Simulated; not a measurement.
The cell below belongs to a search over invented structures; it isn't taken from experiment.

Input and command of a plane-wave DFT calculation:

```yaml
crystal:
  lattice:
    - [4.1613229999, 0.0, 0.0]
    - [-2.0806614999, 3.6038114313, 0.0]
    - [0.0, 0.0, 9.7241681046]
  atoms:
    - { symbol: Al, position: [0.3333333333, 0.6666666667, 0.5860217933] }
    - { symbol: Ga, position: [0.6666666667, 0.3333333333, 0.4208167395] }
    - { symbol: Ga, position: [0.6666666667, 0.3333333333, 0.0837463965] }
    - { symbol: Ga, position: [0.3333333333, 0.6666666667, 0.9190794931] }
    - { symbol: Sb, position: [0.0, 0.0, 0.7401155593] }
    - { symbol: Sb, position: [0.0, 0.0, 0.2502200282] }
basis:
  ecutwfc: 420
kpoints:
  mp_grid: { grid: [12, 12, 4] }
hamiltonian:
  xc: pbe
scf:
  occupations: { method: gaussian, width: 0.1 }
output:
  forces: true
  stress: true
  eigenvalues: true
relax:
  adjacent_minimum: "off"
  f_tol: 0.01
  max_steps: 30
  cell: { stress_tol: 0.1, fix: [volume] }
```

```bash
dft run input.yaml --threads 1 --pin off --max-ram 2560MiB --backend cpu --events-out ev --progress --plain --runs-dir out
```

Processor: Arm Neoverse V2, 1 thread, on a host shared with other jobs.

Q: Estimate time, memory and problem size.

A: About 3.5 min, peak memory 0.6 GiB. It solves 44 bands at 69 k points (after reduction by symmetry) with about 2859 plane waves, in 30 SCF iterations over 5 ionic steps.
